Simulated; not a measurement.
The elements of this relaxed trial crystal are hidden behind letters.

```
lattice vectors (Å)
   2.0769    1.1991    8.5639
  -2.0769    1.1991    8.5639
   0.0000   -2.3982    8.5639
fractional positions
X 0.9130 0.9130 0.9130
X 0.0870 0.0870 0.0870
X 0.4514 0.4514 0.4514
X 0.5486 0.5486 0.5486
Z 0.0000 0.0000 0.0000
```

Computed with DFT PBE, scalar-relativistic, plane waves, PAW. The final run on the 5-atom cell used 420 eV, a Γ-centred 12×12×12 mesh, 0.10 eV smearing and no spin polarisation.

| Quantity | Value |
| --- | --- |
| Space group | R-3m (No. 166) |
| Conventional cell | a = 4.154 Å, c = 25.692 Å |
| Volume per atom | 25.59 Å³ |
| Density | 4.19 g/cm³ |
| Formation energy | +0.10 eV/atom |
| Gap on the 12×12×12 mesh of the 5-atom cell | 0 eV (a metal) |

Energies are uncorrected and count from the elements' standard states at the same level.

Task: X is a p-block element of period 4 and Z is a p-block element of period 3. Which elements are they?

Result: X = Ge, Z = S, so the formula is Ge4S. Density times volume gives a mean mass of 4.19 × 25.59/1.6605 = 64.6 u per atom, and this set has 64.5 u. Among the elements that the hints allow, noble gases aside, only these give it. Around Ge on its first site lie 1 S at 2.23 Å and 3 Ge at 2.53 Å; around Ge on its second site lie 4 Ge at 2.50–2.53 Å; S has 2 Ge at 2.23 Å.

A structure relaxed within its symmetry needn't be a true minimum. Another cell of the same search, in Pmma, lies 133 meV/atom lower, so this cell isn't the stable form at this level.

Time and hardware: 3 of the runs behind this (PBE cell relaxation; inputs of 5 to 10 atoms) needed 13 s to 3.5 min of wall time each, on one thread of Intel Xeon 6975P-C (Granite Rapids). Launch command: `dft run input.yaml --threads 1 --pin off --max-ram 2560MiB --backend cpu --events-out ev --progress --plain --runs-dir out`. The hosts were shared, so the times are rough. The program was a development build.
